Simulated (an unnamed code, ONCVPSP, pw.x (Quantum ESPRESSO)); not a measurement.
pw.x on fcc Al: one setting changed

Potential: optimised norm-conserving Vanderbilt (ONCV), ONCVPSP 4.0.1.1 (patched build), LDA (Perdew-Wang 92); core [Ne], reference 3s2 3p1; waves: 3s: rc 2.20 bohr, ncon 4, nbas 7, qcut 3.4 1/bohr, 3 projectors, debl 2.9 Ha; 3p: rc 2.60 bohr, ncon 3, nbas 8, qcut 3.8 1/bohr, 3 projectors, debl 3.5 Ha; local part: polynomial inside 1.85 bohr (lpopt 5, dvloc0 -1 Ha); core correction: Teter function, fcfact 2.5, rcfact 1.6.

The reference run (k-mesh 14³, cutoffs 50/200 Ry, Fermi–Dirac 0.01 Ry, mixing_beta 0.4, conv_thr 1e-9, no spin) gives -0.22 GPa at 15.842 Å³/atom, where all-electron LAPW gives -0.23 GPa. This run, with its own iteration cap, changes ecutwfc (ecutrho with it) to 3, a wrong or extreme entry chosen on purpose.

```
&control
  calculation='scf', prefix='x', pseudo_dir='./', outdir='./tmp', tstress=.true., disk_io='none'
/
&system
  ibrav=0, nat=1, ntyp=1, ecutwfc=3, ecutrho=12, nbnd=8,
  occupations='smearing', smearing='fd', degauss=0.01
/
&electrons
  conv_thr=1e-09, mixing_beta=0.4, electron_maxstep=70
/
ATOMIC_SPECIES
Al 1.0 Al.UPF
CELL_PARAMETERS angstrom
  0.00000000 1.99339488 1.99339488
  1.99339488 0.00000000 1.99339488
  1.99339488 1.99339488 0.00000000
ATOMIC_POSITIONS crystal
Al 0.0000 0.0000 0.0000
K_POINTS automatic
14 14 14 0 0 0
```

```bash
pw.x < Al.scf.in > Al.scf.out
```

Q: How does the run end?

A: It stops with "memory_report: more bands than PWs!".

```
Message from routine setup:
     using ibrav=0 with symmetry is DISCOURAGED, use correct ibrav instead
     lattice parameter (alat)  =       5.3273  a.u.
     unit-cell volume          =     106.9071 (a.u.)^3
     number of electrons       =         3.00
     number of Kohn-Sham states=            8
     kinetic-energy cutoff     =       3.0000  Ry
     charge density cutoff     =      12.0000  Ry
     scf convergence threshold =      1.0E-09
     Exchange-correlation= SLA  PW   NOGX NOGC
     number of k points=   104  Fermi-Dirac smearing, width (Ry)=  0.0100
     Error in routine memory_report (1):
     more bands than PWs!
```

Cost: one of the runs behind this, made with ONCVPSP, took 3.2 s of wall time on one thread of Arm Neoverse V2. The command was `oncvpsp.x < Al.dat > Al.out`. The host was shared with other jobs. The version of Quantum ESPRESSO was 7.5.
